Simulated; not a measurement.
All numbers below come from DFT PBE, scalar-relativistic, plane waves, PAW. All cells share a 420 eV cutoff and Γ-centred k meshes spaced at most about 0.3 Å⁻¹ (about 0.25 or finer for metals, 2π included). No spin polarisation.

Each guess is relaxed in cell and atoms at zero pressure, on a coarse mesh first where it starts far from rest and then on a converged one. The steps can't lower the symmetry of the start, but it can rise. Energies are static (0 K, no zero-point motion).

Two unrelaxed guesses for IrAu:

A.

```xyz
2
Lattice="3.1165 0.0000 0.0000 0.0000 3.1165 0.0000 0.0000 0.0000 3.7052" Properties=species:S:1:pos:R:3 pbc="T T T"
Ir    1.5582    1.5582    1.8526
Au    0.0000    0.0000    0.0000
```

B.

```xyz
2
Lattice="3.0706 0.0000 0.0000 0.0000 3.0706 0.0000 0.0000 0.0000 3.0706" Properties=species:S:1:pos:R:3 pbc="T T T"
Ir    1.5353    1.5353    1.5353
Au    0.0000    0.0000    0.0000
```

Question: Which guess leads to the lower structure, and by how much?

Answer: A ends lower, by 102 meV/atom. A: P4/mmm at 18.0 Å³/atom → P4/mmm (CuAu (L1_0) type) at 16.1 Å³/atom; B: Pm-3m at 14.5 Å³/atom → Pm-3m (caesium chloride type) at 16.2 Å³/atom. Counting all near atoms (those within 1.25 times the shortest distance at each site; a plus sign parts nearer from farther groups), the end of A has Ir 12, Au 12 and the end of B has Ir 8+6, Au 8+6. End of A. Conventional cell: a = 2.849 Å, c = 3.958 Å. Ir is surrounded by 8 Au at 2.82 Å and 4 Ir at 2.85 Å; Au is surrounded by 8 Ir at 2.82 Å and 4 Au at 2.85 Å. End of B. Conventional cell: a = 3.186 Å. Around Ir lie 8 Au at 2.76 Å and 6 Ir at 3.19 Å; around Au lie 8 Ir at 2.76 Å and 6 Au at 3.19 Å.

Ends held by symmetry can be saddle points. Neither end is the lowest form computed: that has the CuPt (L1_1) type, space group R-3m (No. 166) and lies 139 meV/atom below the better end. Even the lowest of the cells shown lies +0.52 eV/atom against the elements. These runs have no spin–orbit coupling, which can matter for Au and Ir. Some types were kept out of the candidates beforehand, so the set may lack a known form.
